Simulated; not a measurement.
Theory: DFT PBE, scalar-relativistic, plane waves, PAW. Cutoff 420 eV, Γ-centred meshes of about 0.25 Å⁻¹ or finer for metals and 0.3 Å⁻¹ for insulators (2π included), Gaussian smearing. No spin polarisation.

This relaxed Re₃B cell comes from a structure search over trial cells.

```
Re B
1.0
     2.84170    0.00000    0.00000
    -1.42085    2.46099    0.00000
     0.00000    0.00000    7.34147
Re B
3 1
Direct
  0.66667 0.33333 0.00000
  0.33333 0.66667 0.70171
  0.33333 0.66667 0.29829
  0.66667 0.33333 0.50000
```

Question: Is it a true minimum?

Answer: As far as tested, yes. The phonons on a 3×3×1 q mesh of the computed 4-atom cell show no imaginary mode. (Phonon run: 12×12×6 k mesh, Gaussian smearing of 0.10 eV.) After random moves of the atoms it relaxes back. The optical modes at Γ run from 107 to 663 cm⁻¹. Re on a site of symmetry -6m2 has 12 Re at 2.74–2.84 Å; around Re on a site of symmetry 3m lie 3 B at 2.21 Å and 10 Re at 2.74–2.96 Å; B is surrounded by 6 Re at 2.21 Å.

Spin–orbit coupling, which can matter for Re, is left out. Phonons of metals hang on the k mesh and the smearing.

Wall time of the runs, where recorded: PBE cell relaxation (4 atoms), 26 s on one thread; PBE phonon run, 2.6 min on 3 threads. They ran on Intel Xeon 6975P-C (Granite Rapids). The times give a sense of scale, and aren't a controlled comparison. The hosts were shared, and the program was a development build.
